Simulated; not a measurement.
**How much does Be in Ag(111), 2x2 scatter?**

Aim: the resistance that Be in Ag(111), 2x2 adds to the host.

Main program and level: unnamed code; plane-wave DFT, PBE, PAW files; ballistic transport by layer matching (Landauer), zero bias; PAW set soft_1, in the first sound run; inputs show where later runs differ.

### Step 1. Set-up

The cell holds 44 atoms: 43 Ag and 1 Be. Cell: a = 5.779 Å, b = 5.779 Å, c = 26.004 Å, α = 86.8°, β = 93.2°, γ = 120.0°. It derives from Ag. Regions: lead, 24 atoms (24 Ag); scattering region, 20 atoms (19 Ag and 1 Be). The structure is stacked along c, and the current runs across the ab planes.

### Step 2. Transmission at ideal sites

The defect sits in one plane of the supercell, all atoms on ideal sites; the layers about the cell's end are the lead. The mesh across the current, 10×10, is finer than the density's, because channels open and close sharply across the zone. Energies from -0.1 to 0.1 eV in steps of 0.05 eV are too few for the program's thermal sum, so it prints no conductance; for a metal the transmission near the Fermi level serves, at a fraction of the cost.

File input.yaml:

```yaml
crystal:
  lattice:
    - [5.7787594586, 0.0, 0.0]
    - [-2.8893797293, 5.0045524935, 0.0]
    - [-1.4446898646, 0.8340920822, 25.9508553696]
  atoms:
    - { symbol: Ag, position: [0.0075757576, 0.9924242424, 0.0454545455] }
    - { symbol: Ag, position: [0.0075757576, 0.4924242424, 0.0454545455] }
    - { symbol: Ag, position: [0.5075757576, 0.9924242424, 0.0454545455] }
    - { symbol: Ag, position: [0.5075757576, 0.4924242424, 0.0454545455] }
    - { symbol: Ag, position: [0.1893939394, 0.3106060606, 0.1363636364] }
    - { symbol: Ag, position: [0.1893939394, 0.8106060606, 0.1363636364] }
    - { symbol: Ag, position: [0.6893939394, 0.3106060606, 0.1363636364] }
    - { symbol: Ag, position: [0.6893939394, 0.8106060606, 0.1363636364] }
    - { symbol: Ag, position: [0.3712121212, 0.1287878788, 0.2272727273] }
    - { symbol: Ag, position: [0.3712121212, 0.6287878788, 0.2272727273] }
    - { symbol: Ag, position: [0.8712121212, 0.1287878788, 0.2272727273] }
    - { symbol: Ag, position: [0.8712121212, 0.6287878788, 0.2272727273] }
    - { symbol: Ag, position: [0.053030303, 0.946969697, 0.3181818182] }
    - { symbol: Ag, position: [0.053030303, 0.446969697, 0.3181818182] }
    - { symbol: Ag, position: [0.553030303, 0.946969697, 0.3181818182] }
    - { symbol: Ag, position: [0.553030303, 0.446969697, 0.3181818182] }
    - { symbol: Ag, position: [0.2348484848, 0.2651515152, 0.4090909091] }
    - { symbol: Ag, position: [0.2348484848, 0.7651515152, 0.4090909091] }
    - { symbol: Ag, position: [0.7348484848, 0.2651515152, 0.4090909091] }
    - { symbol: Ag, position: [0.7348484848, 0.7651515152, 0.4090909091] }
    - { symbol: Be, position: [0.4166666667, 0.0833333333, 0.5] }
    - { symbol: Ag, position: [0.4166666667, 0.5833333333, 0.5] }
    - { symbol: Ag, position: [0.9166666667, 0.0833333333, 0.5] }
    - { symbol: Ag, position: [0.9166666667, 0.5833333333, 0.5] }
    - { symbol: Ag, position: [0.0984848485, 0.9015151515, 0.5909090909] }
    - { symbol: Ag, position: [0.0984848485, 0.4015151515, 0.5909090909] }
    - { symbol: Ag, position: [0.5984848485, 0.9015151515, 0.5909090909] }
    - { symbol: Ag, position: [0.5984848485, 0.4015151515, 0.5909090909] }
    - { symbol: Ag, position: [0.2803030303, 0.2196969697, 0.6818181818] }
    - { symbol: Ag, position: [0.2803030303, 0.7196969697, 0.6818181818] }
    - { symbol: Ag, position: [0.7803030303, 0.2196969697, 0.6818181818] }
    - { symbol: Ag, position: [0.7803030303, 0.7196969697, 0.6818181818] }
    - { symbol: Ag, position: [0.4621212121, 0.0378787879, 0.7727272727] }
    - { symbol: Ag, position: [0.4621212121, 0.5378787879, 0.7727272727] }
    - { symbol: Ag, position: [0.9621212121, 0.0378787879, 0.7727272727] }
    - { symbol: Ag, position: [0.9621212121, 0.5378787879, 0.7727272727] }
    - { symbol: Ag, position: [0.1439393939, 0.8560606061, 0.8636363636] }
    - { symbol: Ag, position: [0.1439393939, 0.3560606061, 0.8636363636] }
    - { symbol: Ag, position: [0.6439393939, 0.8560606061, 0.8636363636] }
    - { symbol: Ag, position: [0.6439393939, 0.3560606061, 0.8636363636] }
    - { symbol: Ag, position: [0.3257575758, 0.1742424242, 0.9545454545] }
    - { symbol: Ag, position: [0.3257575758, 0.6742424242, 0.9545454545] }
    - { symbol: Ag, position: [0.8257575758, 0.1742424242, 0.9545454545] }
    - { symbol: Ag, position: [0.8257575758, 0.6742424242, 0.9545454545] }
kpoints:
  mp_grid: { grid: [4, 4, 1] }
hamiltonian:
  xc: pbe
  pseudopotentials: { kind: paw, paw: { folder: soft_1 } }
scf:
  occupations: { method: fermi_dirac, width: 0.1 }
output:
  transmission: { leads: [[0, 4]], kmesh: [10, 10], e_range: [-0.1, 0.1], de: 0.05 }
  write_potential: true
  write_density: true
  volumetric_format: npy
  elf: true
```

Started as:

```console
$ dft run input.yaml --threads 4 --pin off --max-ram 15360MiB --backend cpu --events-out ev --progress --plain --runs-dir out
```

Numbers of over 12 decimals in the logs are rounded to 6 here.

What it wrote:

```text
Engine: dft, aarch64-unknown-linux-gnu
Pseudopotentials: kind: paw
Pseudopotential: Ag, paw, valence charge 19, recommended cutoff 420 eV (normal), soft_1/Ag.paw
Pseudopotential: Be, paw, valence charge 2, recommended cutoff 420 eV (normal), soft_1/Be.paw
Functional definition: PBE
  parameter kappa = 0.804
  parameter beta = 0.066725
  exchange = pbe_x(kappa = kappa, mu = beta*pi^2/3)
  correlation = pbe_c(beta = beta)
Crystal: 44 atoms, lattice volume = 750.501 Å³
Basis set: ecut = 420 eV, 14721 PW (Γ)
Bands: 492, of which v1, the nominal top of the filled ones, is band 410 counted from 1 (409 counted from 0)
Symmetry: 4 space group operations
Space group: C2/m (ITA 12), of the structure as read, at distance tolerance 9.1e-5 Å
k-points: 7 of 16
Non-local potential: Ag, projectors of the file, l = 0: 3, l = 1: 2, l = 2: 2, l = 3: 1
Non-local potential: Be, projectors of the file, l = 0: 2, l = 1: 2, l = 2: 1
PAW form: soft (Blöchl's): semilocal exchange-correlation on the pseudo side does not see the compensation charge
PAW one-centre angular grid: Ag, 590 points (default); XC on 64 Gauss nodes
PAW one-centre angular grid: Be, 110 points (default); XC on 64 Gauss nodes
Initial density: superposition of atomic densities (chi_scale 0.1, normalization cell, long waves kept (reshape's long-wave potential 0.35 eV rms))
Initial wavefunctions: pseudopotential atomic-orbital guess
Functional: x = pbe(κ = 0.804, μ = 0.219515), c = pbe(β = 0.066725)
SCF iter   1: F=—  HF=-326499.512200 eV  |F-HF|=—  |Δ(HF+E_count)|=         —  Δρ=7.20e-2  dr2=1.13e2  ethr=3.10e-3  ⟨swp⟩=5.4  Hψ=11648  notcnv=0  defer=24
preconditioner: auto → Kerker (q_TF=auto, 2.768 Å⁻¹)  [metal: Δε(μ)=0.062 eV  Ē_g=10.044 eV  σ=0.100 eV  W_gap=0.15  n_scr=292 (ndim 8)  ℏωp=29.5 eV  f_vac=0.000  D(μ)=14.81/eV (n_scr^D=82)]
SCF iter   2: F=—  HF=-326489.310701 eV  |F-HF|=—  |Δ(HF+E_count)|=    1.02e1  Δρ=2.49e-2  dr2=3.59e1  ethr=3.10e-3  ⟨swp⟩=2.0  Hψ=5500  notcnv=0  defer=421
SCF iter   3: F=—  HF=-326487.682548 eV  |F-HF|=—  |Δ(HF+E_count)|=    1.63e0  Δρ=8.89e-3  dr2=1.21e1  ethr=3.10e-3  ⟨swp⟩=1.0  Hψ=3962  notcnv=0  defer=422
SCF iter   4: F=—  HF=-326487.540573 eV  |F-HF|=—  |Δ(HF+E_count)|=   1.42e-1  Δρ=3.54e-3  dr2=1.29e0  ethr=1.48e-3  ⟨swp⟩=2.1  Hψ=3092  notcnv=0  defer=422
SCF iter   5: F=—  HF=-326487.491353 eV  |F-HF|=—  |Δ(HF+E_count)|=   4.92e-2  Δρ=1.75e-3  dr2=3.16e-1  ethr=1.58e-4  ⟨swp⟩=1.0  Hψ=3962  notcnv=0  defer=422
SCF iter   6: F=—  HF=-326487.483911 eV  |F-HF|=—  |Δ(HF+E_count)|=   7.44e-3  Δρ=1.04e-3  dr2=1.47e-2  ethr=3.85e-5  ⟨swp⟩=1.0  Hψ=3020  notcnv=0  defer=422
SCF iter   7: F=—  HF=-326487.483761 eV  |F-HF|=—  |Δ(HF+E_count)|=   1.50e-4  Δρ=1.66e-4  dr2=9.33e-4  ethr=1.79e-6  ⟨swp⟩=2.9  Hψ=5478  notcnv=0  defer=422
SCF iter   8: F=—  HF=-326487.483835 eV  |F-HF|=—  |Δ(HF+E_count)|=   7.33e-5  Δρ=5.73e-5  dr2=1.28e-4  ethr=1.14e-7  ⟨swp⟩=2.0  Hψ=3566  notcnv=0  defer=422
SCF iter   9: F=—  HF=-326487.483821 eV  |F-HF|=—  |Δ(HF+E_count)|=   1.34e-5  Δρ=3.12e-5  dr2=1.11e-5  ethr=1.56e-8  ⟨swp⟩=2.0  Hψ=4141  notcnv=0  defer=422
SCF iter  10: F=—  HF=-326487.484475 eV  |F-HF|=—  |Δ(HF+E_count)|=   6.54e-4  Δρ=1.20e-5  dr2=3.68e-6  ethr=1.36e-9  ⟨swp⟩=2.0  Hψ=5795  notcnv=0  defer=422
SCF iter  11: F=—  HF=-326487.484475 eV  |F-HF|=—  |Δ(HF+E_count)|=   1.48e-7  Δρ=2.09e-6  dr2=1.13e-7  ethr=4.49e-10  ⟨swp⟩=2.0  Hψ=3102  notcnv=0  defer=422
SCF iter  12: F=-326487.484475 eV  HF=-326487.484475 eV  |F-HF|=1.90e-8  |Δ(HF+E_count)|=   1.01e-8  Δρ=8.87e-7  dr2=2.43e-8  ethr=1.22e-11  ⟨swp⟩=8.3  Hψ=12821  notcnv=0
SCF 1 converged in 12 iterations: F = -326487.484475 eV  dr2 = 2.43e-8
  greatest PAW one-centre occupation: 1.001 electrons in one spin orbital (limit 2), on the Ag atom at site 22 (counted from 0), in its partial waves of l = 0
transmission: 104 of 1023 steps passed
transmission: 212 of 1023 steps passed
[...]
transmission: 1023 of 1023 steps passed
SCF converged after 12 iterations
Free energy (F): -326487.484475 eV
Harris-Foulkes:  -326487.484475 eV  (|F-HF|=1.90e-8)
Internal energy: -326487.004314 eV  (E = F + TS)
E sigma→0 (E₀):  -326487.244395 eV
Entropy (-TS):   -0.480161 eV (-10.913 meV/atom)
Fermi energy:    16.832314 eV
--- Per-component energies (eV) ---
  E_band       = -10411.303548
  E_kinetic    = 20131.382147
  E_local      = -94918.439161  (includes V_loc(G=0)·N_el)
  E_nonlocal   = 1364.932079
  E_hartree    = 46596.484114
  E_xc         = -6863.720903
  E_vxc        = -8683.329912  (∫ρ·V_xc dr)
  E_paw        = -170136.238523  (= ΣΔE_a)
  E_vpaw       = -21498.819293  (= ΣTr[D̂ρ^β])
  E_aug_tail   = 0.016140  (compensation charges beyond the density's cutoff)
  E_ewald      = -122661.420206
  E_smearing   = -0.480161  (= −TS)
  E_closure    = -0.000000  (closes the sum)
  Σ components = -326487.484475   (vs F -326487.484475, Δ=0.00e0)
--- Band table (eV; the first three rows and the last of 7) ---
  k-point 0: bands = [... 406 lower, 17.1709, 17.1766, 17.4113, 17.4270, 17.5309, 17.5389, 17.7143, 17.7344, ... 78 higher]
  k-point 1: bands = [... 406 lower, 16.5647, 16.6460, 16.6646, 16.8029, 16.9611, 17.0040, 17.1285, 17.1430, ... 78 higher]
  k-point 2: bands = [... 406 lower, 16.5354, 16.6595, 16.6735, 16.6932, 16.7641, 16.7976, 16.8120, 17.2274, ... 78 higher]
  k-point 6: bands = [... 406 lower, 16.4310, 16.4841, 16.4848, 16.9432, 16.9591, 17.0275, 17.0305, 17.1581, ... 78 higher]
--- Transmission ---
  basis      : 253 plane waves across, 33 finite elements along
  points     : 31, standing for a mesh of 10 x 10
  energies   : 5 from -0.100000 to 0.100000 eV about the Fermi level, 0.050000 eV apart; the leads are filled to 0.000000 eV, and channels, transmission and decay are at 0.000000 eV
  crystal 0  : Ag4, at the sites [0, 4], period 2.3592 Å, over 23.59 Å; its Hamiltonian steps by up to 6.0 meV
    offset         : up to 0.0000 Å between an atom of the period and one for which it stands
    channels       : 3.210000e0 a spin
    conductance    : none, the energies end too early or step too widely for 300 K: set another output.transmission.e_range or a lower de, or, where they end at an eighth of basis.ecutwfc, a higher one
  junction   : crystal 0 to crystal 0, 0.70 to 24.29 Å
    transmission   : 3.047053e0 a spin
    conductance    : none, the energies end too early or step too widely for 300 K: set another output.transmission.e_range or a lower de, or, where they end at an eighth of basis.ecutwfc, a higher one
```

The job ended after 6.8 min (4 threads of Arm Neoverse V1, shared host; peak memory 6.3 GiB).

The column dr2 measures how far the density is from self-consistency, as an energy; F and HF (Harris–Foulkes) agree once it is small.

This run has no spin polarisation although its electron count is odd.

This step gave:

| Property | Result |
| --- | --- |
| free energy | -326487.4845 eV |
| energy at zero smearing | -326487.2444 eV |
| Fermi energy | 16.83 eV |
| cell area | 28.92 Å² |
| transmission per spin nearest the Fermi level | 3.047 |
| open channels per spin nearest the Fermi level | 3.21 |
| step of the lead's potential | 6 meV |

Per spin. The transmission, zone mean by energy, zero at the Fermi level:

```
energy (eV)  transmission, zone mean
    -0.1000                     3.03
    -0.0500                     3.04
     0.0000                     3.05
     0.0500                     3.05
     0.1000                     3.02
```

Per spin. The open channels, zone mean, lead stays at 3.21 for energy from -0.1 to 0.1 eV.

Transmission over k1 and k2. At 0.0000 eV from the Fermi level.

Ten even steps from '_' (1.88) to '@' (3.76):
```
++@@++++++@@++++++++
++++@@++++@@++++++++
++++++%%==%%++++++++
++++++==::::==++++++
@@@@@@%%::__::%%@@@@
++++++++==::::==++++
++++++++++%%==%%++++
++++++++++@@++++@@++
++++++++++@@++++++@@
@@++++++++@@++++++++
```
Columns: k1 (b1) from -0.5 to 0.4; rows upwards: k2 (b2) from -0.5 to 0.4.

Open channels over k1 and k2. At 0.0000 eV from the Fermi level.

Ten even steps from '0' (3.00) to '9' (4.00):
```
0900090000
0090090000
0009090000
0000000000
9999000999
0000000000
0000090900
0000090090
0000090009
9000090000
```
Columns: k1 (b1) from -0.5 to 0.4; rows upwards: k2 (b2) from -0.5 to 0.4.

ELF in the ca plane at fractional y = 0.083, with atoms of Be and Ag within 0.2 Å of it. It is the smooth field of the valence electrons, not physical close to the nuclei.

Values, 8 rows by 16 columns, each cell a mean:
```
0.18 0.32 0.50 0.20 0.18 0.16 0.17 0.19 0.32 0.65 0.26 0.18 0.17 0.17 0.19 0.25
0.18 0.34 0.52 0.20 0.20 0.17 0.17 0.18 0.24 0.40 0.20 0.20 0.18 0.23 0.31 0.18
0.17 0.20 0.23 0.19 0.37 0.22 0.22 0.24 0.21 0.28 0.21 0.27 0.20 0.27 0.35 0.18
0.17 0.18 0.21 0.19 0.34 0.21 0.19 0.21 0.37 0.37 0.35 0.19 0.17 0.18 0.20 0.24
0.18 0.31 0.49 0.20 0.19 0.17 0.17 0.22 0.36 0.03 0.40 0.20 0.17 0.17 0.19 0.25
0.18 0.35 0.52 0.20 0.20 0.17 0.17 0.20 0.39 0.35 0.33 0.21 0.18 0.23 0.31 0.18
0.17 0.20 0.23 0.19 0.37 0.22 0.22 0.24 0.24 0.29 0.20 0.27 0.20 0.27 0.35 0.18
0.17 0.18 0.21 0.18 0.34 0.21 0.19 0.20 0.22 0.38 0.20 0.19 0.17 0.18 0.20 0.24
```
Columns run along c (16.0 Å, from fractional 0.15 to 0.76 of the cell), rows up along a (5.8 Å). Atoms in or near the plane, at fractional coordinates: Be at (0.50, 0.42), Ag at (0.50, 0.92).

Electrostatic potential energy in the ca plane at fractional y = 0.083, with atoms of Be and Ag within 0.2 Å of it. With pseudopotentials it is smooth inside the atoms' cores, unlike the true potential.

Values in eV, 8 rows by 16 columns, each cell a mean:
```
 18   3  -7  14  17  19  19  18   2  -1   8  18  19  19  17   8
 18   0  -7  14  15  18  17  16   9  -4  14  13  16  10   2  16
 17  15  10  15  -5  11  11   9  18  17  18   6  13   6  -2  17
 17  17  12  15  -1  13  14  14  16   6  17  15  18  17  15   9
 18   3  -7  14  16  19  19  19   9 -11  14  19  19  19  17   8
 18   0  -7  14  15  18  17  17  15   5  17  13  16  10   2  16
 17  15  10  15  -5  11  11   9  19  17  18   6  13   6  -2  17
 17  17  12  15  -2  13  14  14  12  -3  14  15  18  17  15   9
```
Columns run along c (16.0 Å, from fractional 0.15 to 0.76 of the cell; values clipped at the 3rd and 97th percentile), rows up along a (5.8 Å). Atoms in or near the plane, at fractional coordinates: Be at (0.50, 0.42), Ag at (0.50, 0.92).

Valence density in the ca plane at fractional y = 0.083, with atoms of Be and Ag within 0.2 Å of it. It is the smooth field of the valence electrons, not physical close to the nuclei.

Values in e/Å³, 8 rows by 16 columns, each cell a mean:
```
 0  2  7  0  0  0  0  0  2 14  1  0  0  0  0  1
 0  3  8  0  0  0  0  0  1  4  0  0  0  1  1  0
 0  0  1  0  2  1  1  1  0  0  0  1  0  1  2  0
 0  0  0  0  2  0  0  0  0  0  0  0  0  0  0  1
 0  2  7  0  0  0  0  0  0  0  0  0  0  0  0  1
 0  3  8  0  0  0  0  0  0  0  0  0  0  1  1  0
 0  0  1  0  2  1  1  1  0  0  0  1  0  1  2  0
 0  0  0  0  2  0  0  0  1  3  0  0  0  0  0  1
```
Columns run along c (16.0 Å, from fractional 0.15 to 0.76 of the cell), rows up along a (5.8 Å). Atoms in or near the plane, at fractional coordinates: Be at (0.50, 0.42), Ag at (0.50, 0.92).

Over the solved energies the transmission per spin lies between 3.02 and 3.05, out of 3.21 channels of the lead on average (up to 3.21).

### Step 3. Resistance at ideal sites

This step: plane-wave DFT, PBE, PAW files; ballistic transport by layer matching (Landauer), zero bias; area resistance of the defect plane and resistivity an atomic per cent; PAW set soft_1.

Numbers from this step:

```
area resistance                                                                                 : 0.06341 fΩ m²
T over the leads' mean channel count                                                            : 0.9483
resistivity per at.% scaled from this dense plane, with the factor 3/4 for isotropic scattering : 0.8063 µΩ cm
```

Averaged over the energies near the Fermi level, 94.8 % of the channels pass, which makes 0.0634 fΩ m².

By hand, with T and the leads' channels N averaged over the energies near the Fermi level: RA = A (h/2e²)(1/T − 1/N) = 28.92×10⁻²⁰ m² × 12 906 Ω × (1/3.044 − 1/3.210) = 0.0634 fΩ m². Per atomic per cent: RA × A / V_atom × 0.01 × 3/4 = 0.806 µΩ cm, with the host's V_atom = 17.06 Å³.

(Part 1 of 3 ends here.)

[Logs are printed without paths, hosts, clocks, repeated set-up lines and the standing remarks that a program may print on its own settings, such as how far it seeks lower states.]

[Hosts, paths, dates, database ids (printed as entryN), source tags and the programs' standing remarks are cut or masked in the printed files.]
